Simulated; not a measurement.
Theory: DFT PBE, scalar-relativistic, plane waves, PAW. The final run on the 2-atom cell used 420 eV, a Γ-centred 10×10×10 mesh, 0.02 eV smearing and no spin polarisation.

The zero of energy is the elements' standard structures at the same level (N₂ as a molecule); no fitted shifts are applied.

Q: Give a relaxed trial structure of a cubic semiconductor with formula GaN, with a gap near 1.5 eV, a formation energy near −0.44 eV/atom and about 12 Å³ per atom, in a cell of 2 atoms. Its symmetry should be F-43m (No. 216).

A: GaN, space group F-43m (No. 216). Around Ga lie 4 N at 1.97 Å; N has 4 Ga at 1.97 Å.

```xyz
2
Lattice="0.0000 2.2740 2.2740 2.2740 0.0000 2.2740 2.2740 2.2740 0.0000" Properties=species:S:1:pos:R:3 pbc="T T T"
Ga    3.4111    3.4111    3.4111
N     0.0000    0.0000    0.0000
```

The volume per atom is 11.76 Å³ and the density is 5.91 g/cm³. The energy over the elements is −0.437 eV/atom and the gap on the 10×10×10 mesh of the 2-atom cell is 1.54 eV.

The cell was found from a structure generator's guess, not taken from experiment. Other answers may fit too; this one was computed.

Kohn–Sham gaps at this level usually fall short of measured ones. Symmetry constrained the relaxation, so the result can be a saddle point.

Wall times, where recorded: PBE single point (4 atoms), 6.6 s; PBE cell relaxation (2 runs, 2 to 4 atoms), 3.4 s to 3.8 min each. They ran on one thread of Arm Neoverse V2. This isn't a like-for-like benchmark. The hosts were shared, so the times are rough. The program was a development build.
